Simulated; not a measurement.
Below is a relaxed structure of ZrAl3N4. The cell was found from a structure generator's guess, not taken from experiment.

Computed with DFT PBE, scalar-relativistic, plane waves, PAW. Cutoff 420 eV, Γ-centred mesh, Gaussian smearing, no spin polarisation.

```cif
data_structure
_symmetry_space_group_name_H-M 'P 1'
_symmetry_Int_Tables_number 1
_cell_length_a 2.9442
_cell_length_b 2.9442
_cell_length_c 10.4600
_cell_angle_alpha 90.000
_cell_angle_beta 90.000
_cell_angle_gamma 120.000
_cell_volume 78.52
loop_
_atom_site_label
_atom_site_type_symbol
_atom_site_fract_x
_atom_site_fract_y
_atom_site_fract_z
_atom_site_occupancy
Zr1 Zr 0.33333 0.66667 0.50000 1
Al1 Al 0.33333 0.66667 0.00000 1
Al2 Al 0.66667 0.33333 0.24298 1
Al3 Al 0.66667 0.33333 0.75702 1
N1 N 0.00000 0.00000 0.87908 1
N2 N 0.00000 0.00000 0.35871 1
N3 N 0.00000 0.00000 0.12092 1
N4 N 0.00000 0.00000 0.64129 1
```

The zero of energy is the elements' standard structures at the same level (N₂ as a molecule); no fitted shifts are applied.

Task: What space group does it have?

Result: P-6m2 (No. 187). Conventional cell: a = 2.944 Å, c = 10.460 Å. Zr is surrounded by 6 N at 2.25 Å, 6 Zr at 2.94 Å and 6 Al at 3.18 Å; around Al on a site of symmetry -6m2 lie 6 N at 2.12 Å; around Al on a site of symmetry 3m lie 6 N at 2.09–2.13 Å, 9 Al at 2.94–3.06 Å and 3 Zr at 3.18 Å; N on its first site has 6 Al at 2.12–2.13 Å and 2 N at 2.49–2.53 Å; 1 more site not described.

Task: What is its formation energy per atom?

Result: −0.80 eV/atom.

Task: Is it a metal?

Result: Yes, bands cross the Fermi level on the 12×12×4 mesh.

The last run used a 12×12×4 mesh (in the run's order of axes) for its 8-atom cell and Gaussian smearing of 0.10 eV. Symmetry constrained the relaxation, so the result can be a saddle point. Another cell of ZrAl3N4 relaxed alike, in P4/mmm, lies 297 meV/atom lower, so this cell isn't the stable form at this level.

Wall time of the runs with 8 atoms in the input, where recorded: PBE single point (2 runs), 2.1 to 8.8 s each; PBE cell relaxation (3 runs), 19 to 37 s each. They ran on one thread of Intel Xeon 6975P-C (Granite Rapids). Launch command: `dft run input.yaml --threads 1 --pin off --max-ram 2560MiB --backend cpu --events-out ev --progress --plain --runs-dir out`. This isn't a like-for-like benchmark. The hosts were shared with other jobs. The program was a development build.
